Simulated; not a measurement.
Theory: DFT PBE, scalar-relativistic, plane waves, PAW. Settings: cutoff 420 eV, Γ-centred meshes spaced at most about 0.3 Å⁻¹, and about 0.25 Å⁻¹ or finer for metals (2π included), Gaussian smearing. No spin polarisation.

Each guess is relaxed in cell and atoms at zero pressure, on a coarse mesh first where it starts far from rest and then on a converged one. The steps can't lower the symmetry of the start, but it can rise. Energies are static (0 K, no zero-point motion).

Two unrelaxed guesses for Ta₂AlF₃:

Guess 1.

```
Ta Al F
1.0
     4.01020    0.00000    0.00000
     0.00000    4.01020    0.00000
     0.00000    0.00000    6.19964
Ta Al F
2 1 3
Direct
  0.50000 0.50000 0.00000
  0.00000 0.00000 0.50000
  0.00000 0.00000 0.00000
  0.00000 0.00000 0.71388
  0.00000 0.00000 0.28612
  0.50000 0.50000 0.50000
```

Guess 2.

```
Ta Al F
1.0
     4.50027    0.00000    0.00000
    -2.25014    3.89735    0.00000
     0.00000    0.00000    4.86840
Ta Al F
2 1 3
Direct
  0.33333 0.66667 0.50000
  0.66667 0.33333 0.50000
  0.00000 0.00000 0.50000
  0.34768 0.00000 0.50000
  0.00000 0.34768 0.50000
  0.65232 0.65232 0.50000
```

Question: Do they relax into the same structure? If not, which is lower?

Answer: No. Guess 2 ends lower, by 137 meV/atom. Guess 1: P4/mmm at 16.6 Å³/atom → P4/mmm at 25.7 Å³/atom; Guess 2: P-62m at 14.2 Å³/atom → P-62m at 15.6 Å³/atom. Counting F atoms around Al and Ta (those within 1.25 times the shortest such distance or 1.15 times the sum of covalent radii; a plus sign parts nearer from farther groups; the shortest distance is added where it is long for a bond; a slash parts the counts of unlike sites), the end of guess 1 has Ta 2+4/8+2 from 5.0 Å, Al 2 from 4.3 Å and the end of guess 2 has Ta 3, Al 3 from 2.2 Å. End of guess 1. Conventional cell: a = 3.545 Å, c = 12.277 Å. Ta on its first site has 4 Al at 2.51 Å; Al has 4 Ta at 2.51 Å; F on a site of symmetry 4mm is surrounded by 1 Ta at 1.87 Å; 2 more sites not described. End of guess 2. Conventional cell: a = 6.457 Å, c = 2.596 Å. Ta is surrounded by 3 F at 2.12 Å and 2 Ta at 2.60 Å; Al is surrounded by 3 F at 2.21 Å and 2 Al at 2.60 Å; F has 2 Ta at 2.12 Å, 1 Al at 2.21 Å and 2 F at 2.60 Å.

Ends held by symmetry can be saddle points. Neither end is the lowest form computed: that has space group R-3m (No. 166) and lies 0.41 eV/atom below the better end. Weakly bound directions are ill-defined at this level, which has no dispersion term (P4/mmm), and this can change margins and order among such cells. These runs have no spin–orbit coupling, which can matter for Ta. Some candidate types were left out of the draw beforehand, so a known form may be missing.
